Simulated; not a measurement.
Au started in the widest void in diamond Ge, 65 atoms, charge 0

Theory: DFT, PBEsol, PAW, plane waves.

Command:

```sh
dft run in.yaml --threads 8 --pin off --max-ram 118750MiB --runs-dir r --events-out ev --progress --plain --backend cuda --devices 0, --max-vram 170GiB
```

The input less its lattice and atoms (starting moments on atoms near the defect: 1 μB in all):

```yaml
crystal:
  symmetry: { detect: false }
kpoints:
  mp_grid: { grid: [1, 1, 1], shift: [0.25, 0.25, 0.25] }
hamiltonian:
  xc: pbesol
magnetization:
  spin_polarized: true
scf:
  occupations: { method: fermi_dirac, width: 0.01 }
relax:
  f_tol: 0.03
  max_steps: 80
  escape_saddle: false
  adjacent_minimum: "off"
output:
  forces: true
  eigenvalues: true
  populations: true
```

Start:

```
Ge Au
1.0
    11.35118    0.00000    0.00000
     0.00000   11.35118    0.00000
     0.00000    0.00000   11.35118
Ge Au
64 1
Cartesian
  0.0063 0.0139 0.0173
  11.3367 11.3231 5.7049
  11.3293 5.6466 11.3337
  0.0132 5.6575 5.6661
  5.6937 11.3147 11.3378
  5.6521 0.0061 5.6683
  5.6690 5.6978 0.0056
  5.6683 5.6851 5.6548
  1.3859 1.3902 1.4111
  1.3805 1.3939 7.1025
  1.4258 7.1166 1.3890
  1.4086 7.1052 7.0859
  7.1003 1.3994 1.4308
  7.1054 1.4087 7.1075
  7.1191 7.0593 1.4260
  7.1043 7.0500 7.0755
  2.8669 2.8262 11.3369
  2.8571 2.8510 5.6466
  2.8343 8.5308 0.0091
  2.8081 8.5206 5.6775
  8.5041 2.8363 11.3294
  8.5282 2.8458 5.6509
  8.4956 8.5193 0.0252
  8.5447 8.4722 5.6797
  4.2543 4.2761 1.4491
  4.2698 4.2614 7.1282
  4.2309 9.9301 1.4081
  4.2803 9.9346 7.0870
  9.9508 4.2824 1.4192
  9.9604 4.2699 7.0773
  9.9158 9.9506 1.4370
  9.9452 9.9295 7.0948
  2.8427 0.0241 2.8324
  2.8541 0.0122 8.5109
  2.8418 5.6683 2.8694
  2.8085 5.6530 8.5140
  8.4897 11.3293 2.8251
  8.5058 11.3094 8.5042
  8.4944 5.6803 2.8227
  8.5089 5.6471 8.5091
  4.2561 1.4243 4.2186
  4.2923 1.4025 9.9223
  4.2426 7.1199 4.2590
  4.2650 7.0771 9.9420
  9.9301 1.4330 4.2808
  9.9226 1.4213 9.9324
  9.9380 7.0732 4.2286
  9.9263 7.1076 9.9414
  11.3452 2.8753 2.8631
  0.0115 2.8195 8.5231
  11.3333 8.5150 2.8288
  11.3298 8.5559 8.4982
  5.7038 2.8457 2.8400
  5.6863 2.8355 8.5143
  5.6721 8.5334 2.8227
  5.6613 8.5212 8.5087
  1.4226 4.2297 4.2658
  1.4389 4.2790 9.9502
  1.4262 9.9471 4.2637
  1.4237 9.9143 9.9307
  7.1026 4.2564 4.2359
  7.1197 4.2768 9.9254
  7.0989 9.9541 4.2362
  7.1196 9.9234 9.9152
  4.2263 4.2476 4.2525
```

Steps:

```json
{"step": "start", "energy less the first (eV)": "0.000", "largest force component (eV/Å)": "1.802"}
{"step": "1", "energy less the first (eV)": "-1.081", "largest force component (eV/Å)": "0.201"}
{"step": "2", "energy less the first (eV)": "-1.126", "largest force component (eV/Å)": "0.109"}
{"step": "3", "energy less the first (eV)": "-1.132", "largest force component (eV/Å)": "0.056"}
{"step": "4", "energy less the first (eV)": "-1.136", "largest force component (eV/Å)": "0.051"}
{"step": "5", "energy less the first (eV)": "-1.138", "largest force component (eV/Å)": "0.020"}
```

A structure on the way, about -1.08 eV from the start:

```
Ge Au
1.0
    11.35118    0.00000    0.00000
     0.00000   11.35118    0.00000
     0.00000    0.00000   11.35118
Ge Au
64 1
Direct
  0.99959 0.99961 0.99907
  0.99814 0.99847 0.49928
  0.99815 0.49859 0.99740
  0.99840 0.50152 0.50222
  0.49931 0.99807 0.99713
  0.50252 0.99836 0.50185
  0.50190 0.50303 0.99837
  0.50552 0.50703 0.50542
  0.12353 0.12367 0.12330
  0.12002 0.11875 0.63078
  0.11878 0.63087 0.11880
  0.12374 0.62708 0.62634
  0.63167 0.11893 0.11862
  0.62648 0.12485 0.62624
  0.62632 0.62719 0.12403
  0.63124 0.63050 0.63057
  0.24790 0.24751 0.99871
  0.24205 0.24216 0.50558
  0.24948 0.75077 0.99811
  0.24765 0.75168 0.50199
  0.75198 0.24904 0.99781
  0.75210 0.24766 0.50182
  0.75166 0.75008 0.99922
  0.75226 0.75138 0.49903
  0.37497 0.37545 0.11996
  0.37502 0.37497 0.63165
  0.37509 0.87460 0.12302
  0.37531 0.87535 0.62606
  0.87554 0.37526 0.12385
  0.87556 0.37466 0.62682
  0.87573 0.87543 0.12417
  0.87578 0.87556 0.62627
  0.24797 0.99822 0.24750
  0.25034 0.99857 0.75173
  0.24236 0.50656 0.24326
  0.24693 0.50175 0.75153
  0.75149 0.99765 0.24943
  0.75025 0.99903 0.75031
  0.75093 0.50193 0.24683
  0.75139 0.49902 0.75181
  0.37554 0.11919 0.37428
  0.37531 0.12471 0.87543
  0.37443 0.63184 0.37484
  0.37514 0.62670 0.87465
  0.87468 0.12420 0.37526
  0.87574 0.12433 0.87447
  0.87556 0.62575 0.37436
  0.87569 0.62625 0.87487
  0.99795 0.24738 0.24749
  0.99927 0.24924 0.75093
  0.99839 0.75138 0.24943
  0.99918 0.75105 0.75073
  0.50774 0.24289 0.24261
  0.50186 0.24771 0.75203
  0.50155 0.75175 0.24785
  0.49990 0.75126 0.75071
  0.11880 0.37378 0.37513
  0.12487 0.37480 0.87536
  0.12437 0.87528 0.37562
  0.12487 0.87517 0.87519
  0.63088 0.37430 0.37455
  0.62644 0.37497 0.87577
  0.62680 0.87483 0.37519
  0.62683 0.87450 0.87523
  0.37175 0.37412 0.37533
```

End:

```
Ge Au
1.0
    11.35118    0.00000    0.00000
     0.00000   11.35118    0.00000
     0.00000    0.00000   11.35118
Ge Au
64 1
Cartesian
  11.3450 11.3434 11.3414
  11.3362 11.3317 5.6525
  11.3393 5.6557 11.3320
  11.3498 5.6796 5.6763
  5.6602 11.3379 11.3356
  5.6834 11.3450 5.6771
  5.6842 5.6817 11.3361
  5.7949 5.7863 5.7796
  1.4164 1.4111 1.4064
  1.3452 1.3449 7.1775
  1.3556 7.1646 1.3586
  1.4172 7.0991 7.0939
  7.1553 1.3642 1.3676
  7.1045 1.4119 7.0942
  7.1045 7.0988 1.4059
  7.1987 7.1987 7.2011
  2.8224 2.8182 11.3291
  2.7386 2.7331 5.7449
  2.8423 8.5194 11.3303
  2.8239 8.5123 5.6735
  8.5179 2.8405 11.3338
  8.5183 2.8196 5.6736
  8.5178 8.5141 11.3415
  8.5360 8.5323 5.6561
  4.2505 4.2542 1.3734
  4.2725 4.2645 7.1342
  4.2590 9.9321 1.4133
  4.2543 9.9317 7.0853
  9.9360 4.2551 1.4132
  9.9346 4.2527 7.0856
  9.9331 9.9359 1.4181
  9.9429 9.9386 7.0987
  2.8213 11.3335 2.8135
  2.8439 11.3232 8.5246
  2.7556 5.7299 2.7428
  2.8214 5.6793 8.5098
  8.5212 11.3306 2.8399
  8.5164 11.3465 8.5103
  8.5199 5.6804 2.8134
  8.5395 5.6547 8.5324
  4.2426 1.3808 4.2536
  4.2592 1.4157 9.9288
  4.2764 7.1329 4.2613
  4.2534 7.0910 9.9278
  9.9354 1.4163 4.2518
  9.9290 1.4210 9.9374
  9.9336 7.0896 4.2516
  9.9458 7.1009 9.9369
  11.3368 2.8148 2.8118
  11.3234 2.8416 8.5269
  11.3277 8.5251 2.8406
  0.0001 8.5123 8.5094
  5.7206 2.7656 2.7573
  5.6856 2.8152 8.5117
  5.6860 8.5157 2.8116
  5.6560 8.5390 8.5347
  1.3826 4.2409 4.2478
  1.4208 4.2552 9.9283
  1.4214 9.9315 4.2515
  1.4225 9.9296 9.9345
  7.1371 4.2732 4.2657
  7.0944 4.2517 9.9284
  7.0930 9.9298 4.2512
  7.1041 9.9434 9.9394
  4.2717 4.3021 4.3378
```

The run converged.

Time: 8.2 s of wall time on one NVIDIA GB200 with 8 processor threads, on a host shared with other runs; peak host memory 2.2 GiB.

How much energy did the relaxation gain, and which atom moved most?

1.14 eV in 5 steps, from a start with small random displacements (neighbours that lie too close to an added atom are first pushed off); atom 16 (Ge) moved 0.22 Å, the median atom 0.04 Å (drift of the whole cell removed).

The moment started at 1 μB and ended at 0.8 μB; no other spin state is shown. The one k point has no symmetry partners, which can distort the end along one axis.
